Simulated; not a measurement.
Computed with DFT PBE, scalar-relativistic, plane waves, PAW. Cutoff 420 eV, Γ-centred meshes of about 0.25 Å⁻¹ or finer for metals and 0.3 Å⁻¹ for insulators (2π included), Gaussian smearing. No spin polarisation.

All energies are static (0 K, no zero-point motion).

Two relaxed structures of Mg2BeS3:

A.

```
Mg Be S
1.0
     3.30337   -5.80728    0.00000
     3.30337    5.80728    0.00000
    -2.02168    0.00000    6.21046
Mg Be S
4 2 6
Direct
  0.41407 0.58347 0.50022
  0.58347 0.41407 0.00022
  0.24225 0.75859 0.99939
  0.75859 0.24225 0.49939
  0.91963 0.07431 0.99489
  0.07431 0.91963 0.49489
  0.04018 0.17156 0.34609
  0.57256 0.74333 0.89270
  0.17156 0.04018 0.84609
  0.74333 0.57256 0.39270
  0.34535 0.88471 0.39171
  0.88471 0.34535 0.89171
```

B.

```
Mg Be S
1.0
     5.79846   -3.34551    0.00000
     5.79846    3.34551    0.00000
     0.00000    0.00000    6.13370
Mg Be S
4 2 6
Cartesian
  7.6710 1.1550 3.0568
  3.9259 -1.1550 6.1236
  3.9259 1.1550 3.0568
  7.6710 -1.1550 6.1236
  5.7985 2.3019 6.1059
  5.7985 -2.3019 3.0390
  4.0596 1.2308 0.5939
  7.5373 1.2308 0.5939
  5.7985 -2.4696 0.8966
  7.5373 -1.2308 3.6607
  4.0596 -1.2308 3.6607
  5.7985 2.4696 3.9635
```

Question: Which form is favoured at zero pressure, and by what margin per atom?

Answer: B is lower, by 19 meV/atom. A has Mg and Be ordered on zinc blende sites, space group Cc (No. 9), 19.9 Å³/atom and a gap of 3.44 eV on its mesh; B has Mg and Be ordered on wurtzite sites, space group Cmc2_1 (No. 36), 19.8 Å³/atom and a gap of 3.74 eV. Counting S atoms around Be and Mg (those within 1.25 times the shortest such distance or 1.15 times the sum of covalent radii, 1.27 where that leaves under three), A and B both have Mg 4, Be 4. Both come from trial cells of a structure search.

Kohn–Sham gaps at this level usually fall short of measured ones. With atoms moved at random, A and B came back.

Wall time of the runs, where recorded: PBE cell relaxation (2 runs, 12 atoms), 91 s to 1.7 min each on one thread; PBE phonon run, 5.6 min on 3 threads. They ran on Intel Xeon Platinum 8259CL (Skylake/Cascade Lake). Launch command of the longest: `dft run input.yaml --threads 3 --pin off --max-ram 7680MiB --backend cpu --events-out ev --progress --plain --runs-dir out`. This isn't a like-for-like benchmark. The hosts were shared, and the program was a development build.
